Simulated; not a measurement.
**Calculated quadrupolar parameters for SnS at a changed volume**

The cell is an entry of the Crystallography Open Database (COD), relaxed with PBE at fixed cell and then changed (volume scaled by 1.02, ions relaxed).

Space group Pnma (No. 62); a = 11.3950, b = 4.0768, c = 4.2701 Å.

```csv
site,Wyckoff,site symmetry,x,y,z
Sn,4c,.m.,0.1221,0.2500,0.1088
S,4c,.m.,0.8514,0.2500,0.4801
```

One atom of each set is listed.

Method: Kohn–Sham DFT, PBE, plane waves and PAW, scalar-relativistic, 420 eV cutoff, Γ-centred 4×11×10 k-points, Fermi–Dirac smearing 0.02 eV.

V_zz is the principal component of the electric field gradient with the largest magnitude, η = (V_xx − V_yy)/V_zz and C_Q = eQV_zz/h.

³³S: I = 3/2, Q = -69.40 mb. Quadrupole moments are those of Pyykkö's year-2017 table.

| site | atoms | first shell | V_zz (10²¹ V/m²) | η | C_Q (MHz) |
| --- | --- | --- | --- | --- | --- |
| Sn | 4 | 3 S at 2.64–2.71 Å; also 2 S at 3.25 Å | -11.46 | 0.27 | – |
| S | 4 | 3 Sn at 2.64–2.71 Å; also 2 Sn at 3.25 Å | -3.02 | 0.10 | 5.07 |

At S V_zz stands upright on the plane through its three neighbours (within 12°).

Sn has no stable isotope with a ground-state quadrupole moment in the table, so no C_Q is given.

Without spin–orbit coupling (the program notes it for Sn) the gradients can shift by some per cent, and by up to a factor of two, as the program warns.

The relaxation (3 steps) took 2.1 min of wall time (2 min of CPU time) and 1.1 GiB at its peak, on 1 thread of Intel Xeon Platinum 8488C (Sapphire Rapids) (x86_64; 16 cores open to the job, memory cap 3.0 GiB, no GPU), a shared host with a load of 0.6 a core.
